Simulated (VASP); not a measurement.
## H4NF: electric field gradients with r2SCAN

H4NF:

```xyz
12
Lattice="4.4360 0.0000 0.0000 -2.2180 3.8417 0.0000 0.0000 0.0000 7.1580" Properties=species:S:1:pos:R:3 pbc="T T T"
H     0.0000    2.5611    1.6270
H     2.2180    1.2806    5.2060
H     0.8582    2.0656    3.0285
H     3.0762    1.7760    6.6075
H     0.0000    3.5521    3.0285
H     1.3598    1.7760    6.6075
H    -0.8582    2.0656    3.0285
H     2.2180    0.2896    6.6075
N     0.0000    2.5611    2.6794
N     2.2180    1.2806    6.2584
F     0.0000    2.5611   -0.0171
F     2.2180    1.2806    3.5619
```

The cell comes from a database or a generator and needn't be the stable form of this composition.

| Property | Result |
| --- | --- |
| Program | VASP 6.6.1 |
| Task | electric field gradients |
| Functional | r2SCAN |
| Potentials or basis | VASP PAW PBE potentials, release 64 (H, N, F) |
| Cutoff | 520 eV |
| k mesh | 5 × 5 × 3 |
| Occupations | fermi-dirac, width 0.02 eV |
| Spin | no spin polarisation |
| Dipole correction | no |
| Further INCAR settings | ALGO = Normal; EDIFF = 1e-08; NBANDS = 28 |

The pressure is -1.5 GPa and the largest force is 0.316 eV/Å. The band gap on the k mesh is 6.58 eV, indirect (least direct gap 6.83 eV).

Forces on the atoms (eV/Å):
```
H    0.000  0.000  0.316
H    0.000  0.000  0.316
H   -0.241  0.139 -0.101
H   -0.241 -0.139 -0.101
H    0.000 -0.278 -0.101
H    0.241 -0.139 -0.101
H    0.241  0.139 -0.101
H    0.000  0.278 -0.101
N    0.000  0.000  0.003
N    0.000  0.000  0.003
F    0.000  0.000 -0.015
F    0.000  0.000 -0.015
```

Levels at points of the mesh, in eV from the valence-band top:
```
           k point  band 12  band 13  band 14  band 15  band 16  band 17  band 18  band 19  band 20  band 21
(0.00, 0.00, 0.00)    -0.45    -0.45    -0.42    -0.25    -0.25     6.58     9.29    10.07    13.29    13.36
```

Electric field gradients, principal values (V/Å²):
```tsv
atom	Vxx	Vyy	Vzz
1 H	-11.052	-11.055	22.106
2 H	-11.052	-11.055	22.106
3 H	-11.284	-11.307	22.591
4 H	-11.283	-11.307	22.591
5 H	-11.283	-11.307	22.591
6 H	-11.284	-11.307	22.591
7 H	-11.283	-11.307	22.591
8 H	-11.283	-11.307	22.591
9 N	0.273	0.276	-0.548
10 N	0.273	0.276	-0.548
11 F	0.004	0.006	-0.010
12 F	0.004	0.006	-0.010
```

Run time: 6.3 min on 1 thread of AMD EPYC 7R43 64-Core Processor (Zen 3), on a shared host, peak memory 0.23 GiB.

Caveat: the PAW data sets were made with another functional, which shifts forces and pressure a little; an odd mesh through Γ misses points on the zone boundary, where band edges often lie. r2SCAN opens gaps a little over a GGA but as a rule still falls short of measured ones.
